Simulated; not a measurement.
Method: DFT PBE, scalar-relativistic, plane waves, PAW. All cells share a 420 eV cutoff and Γ-centred k meshes spaced at most about 0.3 Å⁻¹ (about 0.25 or finer for metals, 2π included). Spin is collinear in cells that carry moments; the others ran without spin or lost their moments.

Each guess is relaxed in cell and atoms at zero pressure, on a coarse mesh first where it starts far from rest and then on a converged one. The steps can't lower the symmetry of the start, but it can rise. Energies are static (0 K, no zero-point motion).

Two unrelaxed guesses for Sc₂InSbAs₂:

A.

Space group P-6m2 (No. 187). a = 4.330 Å, b = 4.330 Å, c = 9.437 Å, α = 90.00°, β = 90.00°, γ = 120.00°
| atom | site | symmetry | x | y | z |
| --- | --- | --- | --- | --- | --- |
| Sc | 2h | 3m. | 0.3333 | 0.6667 | 0.7388 |
| In | 1e | -6m2 | 0.6667 | 0.3333 | 0.0000 |
| Sb | 1c | -6m2 | 0.3333 | 0.6667 | 0.0000 |
| As | 2i | 3m. | 0.6667 | 0.3333 | 0.8242 |

B.

Space group P6/mmm (No. 191). a = 4.551 Å, b = 4.551 Å, c = 9.602 Å, α = 90.00°, β = 90.00°, γ = 120.00°
```
atom  site  symmetry       x       y       z
  Sc    2c      -6m2  0.3333  0.6667  0.0000
  In    1a     6/mmm  0.0000  0.0000  0.0000
  Sb    1b     6/mmm  0.0000  0.0000  0.5000
  As    2e       6mm  0.0000  0.0000  0.2793
```

Question: Do they relax into the same structure? If not, which is lower?

Answer: No. A ends lower, by 1.07 eV/atom. A: P-6m2 at 25.5 Å³/atom → P-6m2 at 35.9 Å³/atom; B: P6/mmm at 28.7 Å³/atom → P6/mmm at 41.2 Å³/atom. Counting As or Sb atoms around In and Sc (for each partner element, those within 1.25 times its shortest distance or 1.15 times the sum of covalent radii, where it is the nearest in units of that sum or under 1.3; a plus sign parts groups by distance over the sum of covalent radii; the shortest distance is added where it exceeds 1.18 times the sum of covalent radii), the end of A has Sc 4, In 3+2 and the end of B has Sc 6 from 4.0 Å, In 2. End of A. Conventional cell: a = 4.653 Å, c = 11.470 Å. Sc is surrounded by 3 As at 2.70 Å and 1 Sb at 2.96 Å; In is surrounded by 3 Sb at 2.69 Å and 2 As at 3.18 Å; around Sb lie 3 In at 2.69 Å and 2 Sc at 2.96 Å; As has 3 Sc at 2.70 Å and 1 In at 3.18 Å. End of B. Conventional cell: a = 5.263 Å, c = 10.305 Å. Sc is surrounded by 3 In at 3.04 Å and 3 Sc at 3.04 Å; In is surrounded by 2 As at 2.64 Å and 6 Sc at 3.04 Å; Sb is surrounded by 2 As at 2.51 Å; around As lie 1 Sb at 2.51 Å and 1 In at 2.64 Å.

Ends held by symmetry can be saddle points. Neither end is the lowest form computed: that has space group P4/mmm (No. 123) and lies 19 meV/atom below the better end. Weakly bound directions are ill-defined at this level, which has no dispersion term (P-6m2), and this can change margins and order among such cells. These runs have no spin–orbit coupling, which can matter for Sb. Another magnetic order may lie lower. Some candidate types were left out of the draw beforehand, so a known form may be missing.
